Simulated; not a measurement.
Theory: DFT PBE, scalar-relativistic, plane waves, PAW. All cells share a 420 eV cutoff and Γ-centred k meshes spaced about 0.3 Å⁻¹ or finer (0.25 for metals, 2π included). No spin polarisation.

These are static total energies at zero pressure.

Two forms of KPd2Se2I were relaxed alike.

A.

```
K Pd Se I
1.0
    -2.41987    2.41987    7.34154
     2.41987   -2.41987    7.34154
     2.41987    2.41987   -7.34154
K Pd Se I
1 2 2 1
Direct
  0.00000 0.00000 0.00000
  0.30351 0.30351 0.00000
  0.69649 0.69649 0.00000
  0.25000 0.75000 0.50000
  0.75000 0.25000 0.50000
  0.50000 0.50000 0.00000
```

B.

```
K Pd Se I
1.0
     4.75588    0.00000    0.00000
     0.00000    4.75588    0.00000
     0.00000    0.00000    7.87885
K Pd Se I
1 2 2 1
Direct
  0.50000 0.50000 0.39590
  0.50000 0.50000 0.92366
  0.00000 0.00000 0.13876
  0.50000 0.00000 0.01705
  0.00000 0.50000 0.01705
  0.00000 0.00000 0.50759
```

Problem. Which form is favoured at zero pressure, and by what margin per atom?

Solution. A is lower, by 28 meV/atom. A has space group I4/mmm (No. 139), 28.7 Å³/atom and no gap on its mesh; B has space group P4mm (No. 99), 29.7 Å³/atom and no gap. Counting I or Se atoms around K and Pd (for each partner element, those within 1.25 times its shortest distance or 1.15 times the sum of covalent radii, where it is the nearest in units of that sum or under 1.3; a plus sign parts groups by distance over the sum of covalent radii; a slash parts the counts of unlike sites), A has K 4, Pd 5 and B has K 4+4, Pd 4/5. The denser one is the lower, and pressure would at first widen the difference. In A, K has 4 I at 3.42 Å; around Pd lie 4 Se at 2.54 Å and 1 I at 2.89 Å; Se has 4 Pd at 2.54 Å; I has 2 Pd at 2.89 Å and 4 K at 3.42 Å. In B, around K lie 4 I at 3.48 Å, 5 Pd at 3.72–3.93 Å, 4 Se at 3.82 Å and 1 Pd at 4.16 Å; Pd on its first site has 4 Se at 2.49 Å, 1 K at 3.72 Å, 4 Pd at 3.77 Å and 1 K at 4.16 Å; Se has 4 Pd at 2.49–2.56 Å, 4 Se at 3.36 Å and 2 K at 3.82 Å; around I lie 1 Pd at 2.91 Å and 4 K at 3.48 Å; 1 more site not described. Both come from trial cells of a structure search, whose lowest cell (I4mm, 28.7 Å³/atom) lies 17 meV/atom below the lower of the two.

For metals, differences of a few meV/atom aren't resolved. These runs have no spin–orbit coupling, which can matter for I. Trial moments fell under 0.15 μB along the way in I4/mmm and P4mm; another start might hold them. With atoms moved at random, A (by 17 meV/atom) fell into a lower structure. B had no clear such test and can be a saddle point. Some types were kept out of the candidates beforehand, so the set may lack a known form.

Wall time of the runs, where recorded: PBE single point (4 runs, 6 atoms), 21 to 38 s each on one thread; PBE cell relaxation (3 runs, 6 atoms), 67 s to 3.2 min each on 1 to 4 threads; PBE phonon run, 8.5 min on 3 threads. They ran on Intel Xeon 6975P-C (Granite Rapids). Launch command of the longest: `dft run input.yaml --threads 3 --pin off --max-ram 7680MiB --backend cpu --events-out ev --progress --plain --runs-dir out`. The times give a sense of scale, and aren't a controlled comparison. The hosts were shared with other jobs. The program was a development build.
